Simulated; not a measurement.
# Charge transition levels of B started in the widest void in zincblende BN

Supercell of 65 atoms (a = 7.212 Å, b = 7.212 Å, c = 7.212 Å, α = 90.00°, β = 90.00°, γ = 90.00°), the single k point (¼, ¼, ¼), the program with PAW and plane waves. Each charge state was relaxed with PBEsol; where several starts ran, each row takes the lowest. The valence top and gap of the host come from its small cell on a dense mesh, lined up by the mean potential. Energies hold the monopole and alignment terms (assumed dielectric constant 7.1) and put the Fermi level at the host's valence top.

PBEsol (host gap 4.30 eV):

```tsv
charge	energy less that of q = +2 (eV)	moment (μB)	nearest atoms to the placed atom or the middle of the vacant sites (Å)
+2	0.000	1.0	N 1.41, B 1.51, N 1.57, N 1.57
0	4.827	1.0	N 1.43, N 1.54, B 1.55, B 1.67
```

(1) Where do the PBEsol transition levels lie? A level (q/q′) is [E(q′) − E(q)]/(q − q′).

Each state relaxed from one kind of start and may have missed a lower structure; the nearest atoms show where the structure changes with the charge.

Answers

(1) Among the charges computed, from the valence top: (+2/0) at 2.41 eV, across charges that are missing here (it is a level only if those are never the lowest).

Of the two charge states compared, +2 is favoured for Fermi levels below 2.41 eV and neutral above it. The crossing lies near mid-gap, so the extra boron looks like a deep double donor rather than a source of free electrons, and in p-type material it could take up holes.

The structure follows the charge. The shortest contacts of the +2 state are mostly to nitrogen, while the neutral state has a second boron at 1.67 Å. This suggests that the two added electrons enter states with partly B–B bonding character, whereas the electron-poor cation leans more on the anionic, electron-rich nitrogen. The moment of 1.0 μB in both states follows from their odd electron count, which a two-electron change preserves.

The host gap of 4.30 eV is well below the experimental one, as expected of a semilocal functional, which lacks the derivative discontinuity, so the level's depth relative to the real band edges is uncertain. The crossing is the mean of the two one-electron levels and cannot reveal their order, so negative-U behaviour remains open.

Wall times, where recorded: PBEsol single point (2 runs, 2 to 12 atoms), 0.5 to 3.6 s each on 7 to 8 threads, plus one NVIDIA GB300 GPU for one of the runs; PBEsol relaxation (2 runs, 65 atoms), 37 s to 2.3 min each on 2 to 7 threads, plus one NVIDIA H100 GPU for one of the runs. They ran on 2 to 8 threads of AMD EPYC 7R13 or Arm Neoverse V2 (where recorded), plus one NVIDIA GB300 or H100 GPU for 2 of the runs. Launch command of the longest: `dft run in.yaml --threads 7 --pin off --max-ram 13300MiB --runs-dir r --events-out ev --progress --plain`. This isn't a like-for-like benchmark. Some machines were shared with other jobs. The program was a development build.
